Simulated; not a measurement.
A crystal relaxed with r2SCAN has space group Imm2 (No. 44) and a = 3.362 Å, b = 10.096 Å, c = 4.782 Å.

| atom | site | x | y | z |
| --- | --- | --- | --- | --- |
| P | 4d | 0.0000 | 0.3303 | 0.9970 |
| Xx | 4d | 0.5000 | 0.3170 | 0.2271 |
| Sb | 2a | 0.0000 | 0.0000 | 0.0025 |
| Xx | 2b | 0.5000 | 0.0000 | 0.2993 |

With r2SCAN the valence top lies at Γ and the conduction bottom at G₀–X (0.60 of the way from G₀), 0.72 eV higher; the smallest vertical gap, at G₀–X (0.90 of the way from G₀), is 0.99 eV. With HSE06 the valence top lies at Γ and the conduction bottom at G₀–X (0.60 of the way from G₀), 1.18 eV higher; the smallest vertical gap, at G₀–X (0.90 of the way from G₀), is 1.45 eV. The PBE gap is indirect, 0.59 eV (Γ to G₀–X (0.60 of the way from G₀)), below the direct gap of 0.84 eV at G₀–X (0.90 of the way from G₀). Meshes: r2SCAN 10×10×10, HSE06 6×6×6, PBE 10×10×10.

Question: Which element is Xx?
A. Al
B. Tl
C. Ga
D. B

Answer: D. Xx is B: an ordered 6-atom cell of B3SbP2 on the zincblende lattice (Imm2). P is surrounded by 4 B at 1.96–2.01 Å; B is surrounded by 3 P at 1.97–2.01 Å and 1 Sb at 2.27 Å; Sb is surrounded by 4 B at 2.20–2.27 Å; B is surrounded by 2 P at 1.96 Å and 2 Sb at 2.20 Å.

These are computed values for a spin-unpolarised cell that may be hypothetical; none is a measurement.

Spin-orbit coupling is left out, which matters wherever the heavy atoms make up the band edges.

Where an edge lies off the special points, it is a point of the mesh or the k point where a search put PBE's edge or least direct gap, reused for the other functionals, whose own edges may lie a little apart; PBE's own value is read along its path and can be a few hundredths of an eV high.

Timing: 6 timed runs behind this (inputs of 6 atoms) needed 15 s to 3.9 min of wall time each (median 48 s), on 4 threads of Arm Neoverse V1. Of these: PBE band structure, 15 s; r2SCAN single point, 22 s; PBE relaxation, 36 s; r2SCAN relaxation, 60 s; HSE06 single point, 3.7 min. Launch command: `dft run input.yaml --threads 4 --pin off --max-ram 6451MiB --backend cpu --events-out ev --progress --plain --runs-dir out`. Each time covers all that its run computed. The hosts were shared with other jobs. The program was a development build.
